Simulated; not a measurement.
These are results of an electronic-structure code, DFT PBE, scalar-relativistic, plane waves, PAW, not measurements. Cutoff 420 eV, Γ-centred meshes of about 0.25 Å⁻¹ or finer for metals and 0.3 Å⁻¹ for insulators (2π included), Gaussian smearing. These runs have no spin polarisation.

These are static total energies at zero pressure.

Two relaxed structures of Nb₂MoN₃:

A.

Space group P6_3/mmc (No. 194). a = 2.916 Å, b = 2.916 Å, c = 17.262 Å, α = 90.00°, β = 90.00°, γ = 120.00°
```csv
atom,site,symmetry,x,y,z
Nb,4f,3m.,0.3333,0.6667,0.4177
Mo,2c,-6m2,0.3333,0.6667,0.2500
N,2a,-3m.,0.0000,0.0000,0.5000
N,4f,3m.,0.6667,0.3333,0.3281
```

B.

Space group P-62m (No. 189). a = 5.083 Å, b = 5.083 Å, c = 2.862 Å, α = 90.00°, β = 90.00°, γ = 120.00°
| atom | site | symmetry | x | y | z |
| --- | --- | --- | --- | --- | --- |
| Nb | 2c | -6.. | 0.3333 | 0.6667 | 0.0000 |
| Mo | 1a | -62m | 0.0000 | 0.0000 | 0.0000 |
| N | 3g | m2m | 0.3324 | 0.0000 | 0.5000 |

Task: Which is lower in energy, and by how much?

Result: B is lower, by 110 meV/atom. A has space group P6_3/mmc (No. 194), 10.6 Å³/atom and no gap on its mesh; B has Nb and Mo ordered on tungsten carbide sites, space group P-62m (No. 189), 10.7 Å³/atom and no gap. In A, around Nb lie 6 N at 2.20–2.29 Å, 1 Mo at 2.90 Å and 6 Nb at 2.92 Å; around Mo lie 6 N at 2.16 Å and 2 Nb at 2.90 Å; N on a site of symmetry -3m has 6 Nb at 2.20 Å; 1 more site not described. In B, Nb has 6 N at 2.22 Å, 5 Nb at 2.86–2.93 Å and 3 Mo at 2.93 Å; Mo has 6 N at 2.21 Å, 2 Mo at 2.86 Å and 6 Nb at 2.93 Å; around N lie 2 Mo at 2.21 Å and 4 Nb at 2.22 Å. Both come from trial cells of a structure search.

Trial moments fell under 0.15 μB along the way in P6_3/mmc and P-62m; another start might hold them. With atoms moved at random, B came back. A had no clear such test and can be a saddle point.

Wall-clock times, where recorded: PBE cell relaxation (4 runs, 6 to 12 atoms), 21 s to 2.2 min each on one thread; PBE phonon run, 7.2 min on 3 threads. They ran on Intel Xeon Platinum 8488C (Sapphire Rapids). Launch command of the longest: `dft run input.yaml --threads 3 --pin off --max-ram 7680MiB --backend cpu --events-out ev --progress --plain --runs-dir out`. This isn't a like-for-like benchmark. The hosts were shared with other jobs. The program was a development build.
